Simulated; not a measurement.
Input and command of a calculation (plane waves; scalar-relativistic PAW potentials unless the input names others):

```yaml
crystal:
  lattice:
    - [3.8861240062, 0.0, 0.0]
    - [0.0, 3.8861240062, 0.0]
    - [0.0, 0.0, 36.904436696]
  atoms:
    - { symbol: Zn, position: [0.0, 0.0, 0.4423816499] }
    - { symbol: Zn, position: [0.5, 0.5, 0.44238165] }
    - { symbol: O, position: [0.0, 0.5, 0.4562157768] }
    - { symbol: O, position: [0.5, 0.0, 0.4280849925] }
    - { symbol: Zn, position: [0.5, 0.5, 0.5576183501] }
    - { symbol: Zn, position: [0.0, 0.0, 0.55761835] }
    - { symbol: O, position: [0.5, 0.0, 0.5719150075] }
    - { symbol: O, position: [0.0, 0.5, 0.5437842232] }
  periodic: [true, true, false]
basis:
  ecutwfc: 420
  ecutrho_ratio: 1
kpoints:
  mp_grid: { grid: [8, 8, 1] }
hamiltonian:
  xc: pbe
  dispersion: d3bj
scf:
  occupations: { method: gaussian, width: 0.02 }
  max_iter: 100
output:
  forces: true
  eigenvalues: true
  stress: true
```

```bash
dft run input.yaml --threads 2 --pin off --max-ram 5120MiB --backend cpu --events-out ev --progress --plain --runs-dir out
```

Abridged log:
```
Basis set: ecut = 420 eV, 10987 PW (Γ), exchange–correlation on 40×40×384 points (8 copies of the dense FFT grid, shifted against one another)
Bands: 44, of which v1, the nominal top of the filled ones, is band 36 counted from 1 (35 counted from 0)
Symmetry: 16 space group operations
k-points: 15 of 64
SCF iter   1: F=—  HF=-15552.565299 eV  |F-HF|=—  |Δ(HF+E_count)|=         —  Δρ=4.81e-3  dr2=6.16e-2  ethr=1.77e-3  ⟨swp⟩=10.7  Hψ=3508  notcnv=0
SCF iter   2: F=—  HF=-15552.570239 eV  |F-HF|=—  |Δ(HF+E_count)|=   4.94e-3  Δρ=2.12e-3  dr2=1.22e-2  ethr=8.55e-5  ⟨swp⟩=3.5  Hψ=1482  notcnv=0  defer=38
SCF iter   3: F=—  HF=-15552.570656 eV  |F-HF|=—  |Δ(HF+E_count)|=   4.17e-4  Δρ=1.11e-3  dr2=1.91e-3  ethr=1.69e-5  ⟨swp⟩=2.0  Hψ=1230  notcnv=0  defer=38
SCF iter   4: F=—  HF=-15552.573530 eV  |F-HF|=—  |Δ(HF+E_count)|=   2.87e-3  Δρ=4.97e-4  dr2=8.84e-4  ethr=2.65e-6  ⟨swp⟩=2.0  Hψ=1244  notcnv=0  defer=38
SCF iter   5: F=—  HF=-15552.573600 eV  |F-HF|=—  |Δ(HF+E_count)|=   6.97e-5  Δρ=9.33e-5  dr2=1.68e-5  ethr=1.23e-6  ⟨swp⟩=2.0  Hψ=1205  notcnv=0  defer=38
SCF iter   6: F=—  HF=-15552.581785 eV  |F-HF|=—  |Δ(HF+E_count)|=   8.18e-3  Δρ=1.12e-4  dr2=6.04e-5  ethr=2.33e-8  ⟨swp⟩=4.1  Hψ=2009  notcnv=0  defer=38
SCF iter   7: F=—  HF=-15552.581805 eV  |F-HF|=—  |Δ(HF+E_count)|=   2.03e-5  Δρ=6.86e-5  dr2=2.02e-5  ethr=2.33e-8  ⟨swp⟩=2.0  Hψ=1186  notcnv=0  defer=38
SCF iter   8: F=—  HF=-15552.581819 eV  |F-HF|=—  |Δ(HF+E_count)|=   1.38e-5  Δρ=2.72e-5  dr2=2.89e-6  ethr=2.33e-8  ⟨swp⟩=2.0  Hψ=1163  notcnv=0  defer=38
SCF iter   9: F=-15552.581818 eV  HF=-15552.581818 eV  |F-HF|=1.53e-7  |Δ(HF+E_count)|=   8.90e-7  Δρ=5.66e-6  dr2=6.39e-8  ethr=1.39e-10  ⟨swp⟩=13.5  Hψ=4102  notcnv=0
SCF 1 converged in 9 iterations: F = -15552.581818 eV  dr2 = 6.39e-8
SCF converged after 9 iterations
Free energy (F): -15552.581818 eV
Harris-Foulkes:  -15552.581818 eV  (|F-HF|=1.53e-7)
Internal energy: -15552.581818 eV  (E = F + TS)
E sigma→0 (E₀):  -15552.581818 eV
Fermi energy:    -5.073421 eV
  E_disp       = -1.008869  (pairwise vdW)
--- Forces (eV/Å), atoms counted from 1 ---
  atom   1  Zn     0.00000000     0.00000000     0.00042009
  atom   2  Zn     0.00000000     0.00000000     0.00042009
  atom   3  O      0.00000000     0.00000000     0.43437005
  atom   4  O      0.00000000     0.00000000    -0.01666260
  atom   5  Zn     0.00000000     0.00000000    -0.00042009
  atom   6  Zn     0.00000000     0.00000000    -0.00042009
  atom   7  O      0.00000000     0.00000000     0.01666260
  atom   8  O      0.00000000     0.00000000    -0.43437005
--- 2D stress c σ (N/m, compression-positive) ---
       16.927487       0.000000       0.000000
        0.000000      16.927487       0.000000
        0.000000       0.000000       0.000000
  P = ½ c Tr σ = 16.9275 N/m
  ° read free of the cell's end (the report's vacuum.weakly_bound_levels)
  °? not known for the slab's own: over its row's bound_up_to_ev there, or no deeper under its free states than its continued_xc_part_ev in size
```

Problem. What should be changed?

Solution. The fault is a density cutoff too low for products of the waves, which reach up to 4 times the waves' cutoff (basis.ecutrho_ratio: not typed → 1, the first being the value of the sound run). Setting it back cures it. The log, from which this was withheld above, says: «Warning: basis.ecutrho_ratio = 1 (ecutrho = 420 eV) is below the records' recommended 1680 eV» «settings of this run that can trade accuracy for cost: basis.ecutrho_ratio < 4. Do not mix this run's numbers with those of runs without the same settings; the input reference describes each key» The run converged all the same, with an energy at zero smearing 881 meV/atom below the reference's, largest force 0.434 eV/Å, gap on the mesh 1.49 eV, so convergence alone doesn't show that an input is right. A reference run on usual settings, whose relaxation ended at this geometry, converged, and the end of its own relaxation has largest force 0.002 eV/Å, gap on the mesh 1.50 eV.

The run took 5.9 s on 2 threads of AMD EPYC 9R45 96-Core Processor (Zen 5), on a shared host, peak memory 0.89 GiB.